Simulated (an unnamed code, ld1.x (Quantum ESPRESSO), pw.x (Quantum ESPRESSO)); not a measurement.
**Equation-of-state test of one TM potential (Ti)**

```
Element                 : Ti (Z = 22)
Generator               : ld1.x (Quantum ESPRESSO) 7.5
Type                    : norm-conserving Troullier–Martins (Kleinman–Bylander form)
Functional              : PBE
Relativity              : scalar-relativistic
Frozen core             : [Ar]
Valence charge          : 4
Reference configuration : 3d2 4s2 4p0
Partial waves           : 4s (bound): rc 2.75 bohr; 4p (bound, empty): rc 2.90 bohr; 3d (bound): rc 1.48 bohr
Local potential         : all-electron potential smoothed inside 2.20 bohr (lloc = -2)
Core correction         : a·sin(br)/r model core inside 1.45 bohr
```

Crystal test: fcc Ti in pw.x 7.5, no spin, 14³ k-points, Fermi–Dirac smearing 0.01 Ry, cutoffs 120/480 Ry. The reference is all-electron LAPW (unnamed code) with the same functional, mesh and smearing; V0 and B0 come from Birch–Murnaghan fits to the pressures at five volumes. Errors are pseudo minus all-electron; Δ is the rms difference of the E(V) curves that follow from these fits, minima aligned, over ±6 % about the mean V0. Mesh and smearing are coarse, so the numbers serve the comparison and aren't converged zero-temperature values; the lattice is a test structure that the element need not adopt.

```json
{"V (Å³/atom)": "16.608", "P all-electron (GPa)": "5.83", "P pseudo (GPa)": "5.08"}
{"V (Å³/atom)": "17.045", "P all-electron (GPa)": "2.70", "P pseudo (GPa)": "1.95"}
{"V (Å³/atom)": "17.482", "P all-electron (GPa)": "-0.10", "P pseudo (GPa)": "-0.83"}
{"V (Å³/atom)": "17.919", "P all-electron (GPa)": "-2.60", "P pseudo (GPa)": "-3.32"}
{"V (Å³/atom)": "18.356", "P all-electron (GPa)": "-4.83", "P pseudo (GPa)": "-5.53"}
```

All-electron: a0 = 4.119 Å (V0 = 17.47 Å³/atom), B0 = 106.1 GPa.

Pseudopotential: mean pressure error (GPa): -0.73; a0 (Å): 4.109; a0 error (%): -0.23; B0 error (%): +2.0; Δ (meV/atom): 2.8. The largest radius (2.90 bohr) exceeds half the bond length (2.75 bohr), so the spheres overlap, which is one possible source of error among others.

**Question.** At the middle volume, how do free energy and pressure move when the wave cutoff is lowered (ecutrho kept at four times it)?

**Answer.**

```tsv
cutoff (Ry)	shift of F (meV/atom)	shift of P (GPa)
54	+2198.4	-67.38
72	+285.7	-16.26
96	+4.9	-0.64
```

The run at the middle volume (104 k-points, 7 iterations) took about 24 s on one core of a shared host (Neoverse-V1, 32 threads, 247 GiB, load 25).
